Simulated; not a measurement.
This Al₃Ni structure is the end of a relaxation. The cell was found from a structure generator's guess, not taken from experiment.

These are results of DFT PBE, scalar-relativistic, plane waves, PAW, not measurements. Cutoff 420 eV, Γ-centred mesh, Gaussian smearing, no spin polarisation.

```
CELL_PARAMETERS angstrom
-1.91878 1.91878 3.86964
1.91878 -1.91878 3.86964
1.91878 1.91878 -3.86964
ATOMIC_POSITIONS crystal
Al 0.25000 0.75000 0.50000
Al 0.00000 0.00000 0.00000
Al 0.75000 0.25000 0.50000
Ni 0.50000 0.50000 0.00000
```

The zero of energy is the elements' standard structures at the same level; no fitted shifts are applied.

Task: What space group does it have?

Result: I4/mmm (No. 139), the TiAl3 (D0_22) type. Conventional cell: a = 3.838 Å, c = 7.739 Å. Around Al on a site of symmetry -4m2 lie 8 Al at 2.71–2.72 Å and 4 Ni at 2.72 Å; Al on a site of symmetry 4/mmm is surrounded by 4 Ni at 2.71 Å and 8 Al at 2.72 Å; around Ni lie 12 Al at 2.71–2.72 Å.

Task: How far does it lie from the elements in energy?

Result: −0.21 eV/atom. Whether it is stable depends on the other phases of the system, which aren't compared here.

Task: Is it a metal?

Result: Yes, bands cross the Fermi level on the 16×16×16 mesh.

The last run used a 16×16×16 mesh for its 4-atom cell and Gaussian smearing of 0.10 eV. Trial moments died out on the coarse mesh, so the last step has no spin; another magnetic start might hold. A structure relaxed within its symmetry needn't be a true minimum.

Wall-clock times with 4 atoms in the input, where recorded: PBE single point, 16 s; PBE cell relaxation, 3.2 min. They ran on one thread of Intel Xeon at 2.5 GHz (Skylake/Cascade Lake). Launch command: `dft run input.yaml --threads 1 --pin off --max-ram 2560MiB --backend cpu --events-out ev --progress --plain --runs-dir out`. Each time covers all that its run computed. The hosts were shared, and the program was a development build.
